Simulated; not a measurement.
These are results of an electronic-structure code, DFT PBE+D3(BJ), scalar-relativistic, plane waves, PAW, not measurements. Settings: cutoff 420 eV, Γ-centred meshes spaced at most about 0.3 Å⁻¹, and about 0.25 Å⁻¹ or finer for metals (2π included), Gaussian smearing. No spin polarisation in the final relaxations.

Temperature and zero-point effects are left out. All come from trial cells, and lower structures may exist. The sheets are periodic along a and b; c holds vacuum.

Question: These unrelaxed guesses for Sb are each relaxed within their symmetry. Order them by the energy at which they end, lowest first.
A.

```xyz
2
Lattice="3.1586 0.0000 0.0000 0.0000 3.1586 0.0000 0.0000 0.0000 18.0000" Properties=species:S:1:pos:R:3 pbc="T T F"
Sb    0.0000    0.0000    7.1100
Sb    0.0000    0.0000   10.8900
```

B.

```xyz
2
Lattice="3.1586 0.0000 0.0000 0.0000 3.1586 0.0000 0.0000 0.0000 18.0000" Properties=species:S:1:pos:R:3 pbc="T T F"
Sb    0.0000    0.0000    7.1100
Sb    1.5793    0.0000   10.8900
```

Answer: A (ends in p4/mmm, 0 meV/atom), B (ends in pmma, 111 meV/atom).

These runs have no spin–orbit coupling, which can matter for Sb. Cells relaxed within their symmetry can be saddle points. Some candidate types were left out of the draw beforehand, so a known form may be missing.

Timing: of two of the runs behind this (PBE+D3(BJ) cell relaxation; inputs of 2 atoms), the shorter took 3.3 min of wall time and the longer 6 min, on one thread of Arm Neoverse V2. Launch command: `dft run input.yaml --threads 1 --pin off --max-ram 2048MiB --backend cpu --events-out ev --progress --plain --runs-dir out`. The hosts were shared, and the program was a development build.
